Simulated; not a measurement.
Computed with DFT PBE, scalar-relativistic, plane waves, PAW. Cutoff 420 eV, Γ-centred meshes of about 0.25 Å⁻¹ or finer for metals and 0.3 Å⁻¹ for insulators (2π included), Gaussian smearing. Collinear spin where magnetic atoms keep a moment.

Temperature and zero-point effects are left out.

Two relaxed structures of FeMoSe₄:

A. (ferromagnetic moments up to 1.5 μB)

```cif
data_structure
_symmetry_space_group_name_H-M 'P-3m1'
_symmetry_Int_Tables_number 164
_cell_length_a 3.3263
_cell_length_b 3.3263
_cell_length_c 14.1755
_cell_angle_alpha 90.000
_cell_angle_beta 90.000
_cell_angle_gamma 120.000
_cell_volume 135.83
loop_
_atom_site_label
_atom_site_type_symbol
_atom_site_symmetry_multiplicity
_atom_site_Wyckoff_symbol
_atom_site_fract_x
_atom_site_fract_y
_atom_site_fract_z
_atom_site_occupancy
Fe1 Fe 1 a 0.00000 0.00000 0.00000 1
Mo1 Mo 1 b 0.00000 0.00000 0.50000 1
Se1 Se 2 d 0.66667 0.33333 0.89859 1
Se2 Se 2 d 0.66667 0.33333 0.38011 1
```

B. (ferromagnetic moments up to 1.9 μB)

```cif
data_structure
_symmetry_space_group_name_H-M 'P-6m2'
_symmetry_Int_Tables_number 187
_cell_length_a 3.3074
_cell_length_b 3.3074
_cell_length_c 14.9878
_cell_angle_alpha 90.000
_cell_angle_beta 90.000
_cell_angle_gamma 120.000
_cell_volume 141.99
loop_
_atom_site_label
_atom_site_type_symbol
_atom_site_symmetry_multiplicity
_atom_site_Wyckoff_symbol
_atom_site_fract_x
_atom_site_fract_y
_atom_site_fract_z
_atom_site_occupancy
Fe1 Fe 1 b 0.00000 0.00000 0.50000 1
Mo1 Mo 1 a 0.00000 0.00000 0.00000 1
Se1 Se 2 h 0.33333 0.66667 0.39993 1
Se2 Se 2 i 0.66667 0.33333 0.88834 1
```

Question: Which would you expect to be lower, and how large is the difference?

Answer: B is lower, by 96 meV/atom. A has space group P-3m1 (No. 164), 22.6 Å³/atom and no gap on its mesh; B has space group P-6m2 (No. 187), 23.7 Å³/atom and no gap. Counting Se atoms around Fe and Mo (those within 1.25 times the shortest such distance or 1.15 times the sum of covalent radii, 1.27 where that leaves under three), A and B both have Fe 6, Mo 6. Both come from trial cells of a structure search.

No dispersion correction is applied, so the spacing and binding between layers, chains or molecules are poorly described (P-3m1, P-6m2), and this can change margins and order among such cells. No Hubbard U is applied to the 3d shell of Fe. Another magnetic order may lie lower. Cells relaxed within their symmetry can be saddle points.

Wall time of the runs, where recorded: PBE cell relaxation (2 runs, 6 atoms), 1.8 to 5.9 min each on one thread; PBE phonon run, 5.3 min on 3 threads. They ran on Intel Xeon 6975P-C (Granite Rapids). Launch command of the longest: `dft run input.yaml --threads 1 --pin off --max-ram 2560MiB --backend cpu --events-out ev --progress --plain --runs-dir out`. Each time covers all that its run computed. The hosts were shared, and the program was a development build.
